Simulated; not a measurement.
Charge transition levels of Sb started on a N site in wurtzite GaN

Supercell of 96 atoms (a = 9.548 Å, b = 11.025 Å, c = 10.371 Å, α = 90.00°, β = 90.00°, γ = 90.00°), the single k point (¼, ¼, ¼) without its symmetry partners, the program with PAW and plane waves, without spin–orbit coupling. Each charge state was relaxed with PBEsol; other functionals are single points on PBEsol atoms unless said otherwise; where several starts ran, each row takes the lowest. The valence top and gap of the host come from its small cell on a dense mesh, with the band extrema sought between the mesh points, lined up by the mean potential. Energies hold the monopole and alignment terms (assumed dielectric constant 9.5) and put the Fermi level at the host's valence top.

PBEsol (host gap 1.87 eV):

| charge | energy less that of q = +1 (eV) | moment (μB) | nearest atoms to the placed atom or the middle of the vacant sites (Å) |
| --- | --- | --- | --- |
| +1 | 0.000 | 1.0 | Ga 2.40, Ga 2.40, Ga 2.41, Ga 2.44 |
| 0 | 0.646 | 0 (no spin) | Ga 2.36, Ga 2.36, Ga 2.37, Ga 2.38 |
| −1* | 3.842 | 0.0 | Ga 2.37, Ga 2.37, Ga 2.38, Ga 2.38 |

Q: Where do the PBEsol transition levels lie? A level (q/q′) is [E(q′) − E(q)]/(q − q′).

A: Among the charges computed, from the valence top: (+1/0) at 0.65 eV; (0/−1) at 3.20 eV (with a starred state), above the gap.

HSE06 (atoms relaxed with HSE06) (host gap 3.19 eV):

```
charge  energy less that of q = +1 (eV)  moment (μB)  nearest atoms to the placed atom or the middle of the vacant sites (Å)
    +1                            0.000          1.0                                      Ga 2.39, Ga 2.40, Ga 2.41, Ga 2.46
     0                            1.183  0 (no spin)                                      Ga 2.36, Ga 2.36, Ga 2.37, Ga 2.38
```

Q: Where do the HSE06 (atoms relaxed with HSE06) transition levels lie? A level (q/q′) is [E(q′) − E(q)]/(q − q′).

A: Among the charges computed, from the valence top: (+1/0) at 1.18 eV.

* the charge sits partly or wholly in a band of the host, so this cell can't place a level with this state, and a match or miss with it says little.

A level within a few tenths of an eV of an edge may be shallow, or near the edge only because that functional's gap is too small. A cell of this size at one k point can't place a shallow carrier.

Semilocal functionals tend to spread a hole or an electron that a hybrid traps.

By PBEsol the host's top filled band at this k point lies 0.13 eV below the valence top and its lowest empty band 1.00 eV above the conduction edge. A charge in those bands shifts the levels by as much, and the point-charge term doesn't apply to it.

A level outside the gap means that one of its two charge states isn't stable for a Fermi level in the gap, in this cell.

Antimony has the same number of valence electrons as nitrogen, yet it doesn't act as an inert substituent here: both functionals put a (+1/0) donor level in the lower half of the gap, at 0.65 eV with PBEsol and 1.18 eV with HSE06. The Sb 5p electrons are bound less tightly than those of the more electronegative N 2p shell, so a filled Sb-derived state probably splits off above the valence band. The level lies higher in HSE06 probably because exact exchange lowers the N 2p valence top more than this state. Between the two charges computed, the centre would therefore trap a hole in p-type material rather than supply electrons to the conduction band.

The Ga neighbours sit well beyond the normal Ga–N bond length but closer than in GaSb, as expected for a large anion squeezed into a small site. Ionisation lengthens the listed Ga distances unevenly, which suggests that the hole weakens Sb–Ga bonding. Without the +2 state, it remains open whether +1 persists down to the valence top.

Wall times, where recorded: PBEsol single point (4 runs, 2 to 96 atoms), 2 to 21 s each on 2 to 8 threads, plus one NVIDIA GB300 GPU for 2 of the runs; PBEsol relaxation (3 runs, 96 atoms), 6 to 9.3 s each on one NVIDIA GB200 GPU, with 8 threads; HSE06 relaxation (4 runs, 96 atoms), 41 s to 1.9 min each on one NVIDIA GB200 or GB300 GPU, with 8 threads; HSE06 single point (3 runs, 2 to 4 atoms), 15 s to 2.9 min each on 2 to 8 threads, plus one NVIDIA GB300 GPU for 2 of the runs. They ran on 2 to 8 threads of Arm Neoverse V2 (where recorded), plus one NVIDIA GB200 or GB300 GPU for 11 of the runs. This isn't a like-for-like benchmark. Some machines were shared with other jobs. The program was a development build.
